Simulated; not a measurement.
**CsCdCl$_{3}$, a known structure type with other elements, at an estimated volume**

```
CELL_PARAMETERS angstrom
3.32787 5.76403 0.00000
-3.32787 5.76403 0.00000
0.00000 0.00000 5.72023
ATOMIC_POSITIONS crystal
Cd 0.00000 0.00000 0.00000
Cd 0.00000 0.00000 0.50000
Cl 0.19000 0.62000 0.25000
Cl 0.38000 0.81000 0.75000
Cl 0.19000 0.19000 0.25000
Cl 0.81000 0.38000 0.75000
Cl 0.62000 0.19000 0.25000
Cl 0.81000 0.81000 0.75000
Cs 0.66670 0.66660 0.25000
Cs 0.33340 0.33330 0.75000
```

Level: PBE, no spin polarisation; 420 eV; 5×5×5 Γ-centred mesh; gaussian occupations (width 0.0249 eV); the program, fixed geometry.

(1) Which atom feels the largest force, and which way?

(2) Is the cell too large or too small?

(3) What is the band gap?

(4) Which orbitals make up the band edges?

(5) What is the formation energy?

Origin: a known structure type with other elements, at an estimated volume, so it need not be a known compound.

Results:

(1) The largest is on Cl3 (and as large on other atoms): 1.49 eV/Å, components (-1.29, 0.75, 0.00). It makes 33° with the line to a nearest neighbour, Cd1 at 2.62 Å, pointing towards it.

(2) The pressure is 13.5 GPa (compression positive), so with the atoms held at these fractions the cell would first expand; the forces are large, so a full relaxation may end otherwise.

(3) The gap is 2.63 eV, indirect (the least direct gap found is 2.77 eV). A semilocal functional usually gives too small a gap.

(4) Within 0.7 eV of the edges, the states project mainly on Cl p (92 %) below the gap and on Cd s (53 %) and Cl p (29 %) above it.

(5) -1.16 eV an atom against the elements' usual phases (free molecules for gases, crystals otherwise, with no correction for O₂ or N₂), so it is bound against them; other compounds may still compete. Relaxing would lower it.

The run behind this (10 atoms in its input) needed 75 s (wall time) on one thread (processor not recorded). The program was a development build.
